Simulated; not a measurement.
The elements of this relaxed trial crystal are hidden behind letters.

```
lattice vectors (Å)
   2.9347    1.6944    3.1095
  -2.9347    1.6944    3.1095
   0.0000   -3.3887    3.1095
fractional positions
X 0.5000 0.5000 0.0000
X 0.0000 0.5000 0.5000
X 0.5000 0.0000 0.5000
Z 0.5000 0.5000 0.5000
Z 0.0000 0.0000 0.0000
```

Level of theory: DFT PBE, scalar-relativistic, plane waves, PAW. Cutoff 420 eV, Γ-centred 12×12×12 mesh (5-atom cell), Gaussian smearing of 0.10 eV, no spin polarisation.

* Space group: R-3m (No. 166)
* Conventional cell: a = 5.869 Å, c = 9.329 Å
* Volume per atom: 18.55 Å³
* Density: 5.58 g/cm³
* Formation energy: −0.46 eV/atom
* Gap on the 12×12×12 mesh of the 5-atom cell: 0 eV (a metal)

Energies are uncorrected and count from the elements' standard states at the same level.

Question: X is a d-block element of period 5 and Z is a p-block element of period 2. Which elements are they?

Answer: X = Zr, Z = F, so the formula is Zr3F2. Density times volume gives a mean mass of 5.58 × 18.55/1.6605 = 62.3 u per atom, and this set has 62.3 u. Zr has 2 F at 2.30 Å, 4 Zr at 2.93 Å and 2 F at 2.93 Å; F on its first site has 6 Zr at 2.30 Å; around F on its second site lie 6 Zr at 2.93 Å. Other sets within the hints have nearly the same mass, so mass alone doesn't settle it; this one was computed.

A structure relaxed within its symmetry needn't be a true minimum. Another cell of Zr3F2 relaxed alike, in R32, lies 0.55 eV/atom lower, so this cell isn't the stable form at this level.

Wall times with 5 atoms in the input, where recorded: PBE single point (2 runs), 7.7 to 31 s each; PBE cell relaxation (3 runs), 92 s to 5.8 min each. They ran on one thread of Intel Xeon Platinum 8259CL (Skylake/Cascade Lake). The times give a sense of scale, and aren't a controlled comparison. The hosts were shared, so the times are rough. The program was a development build.
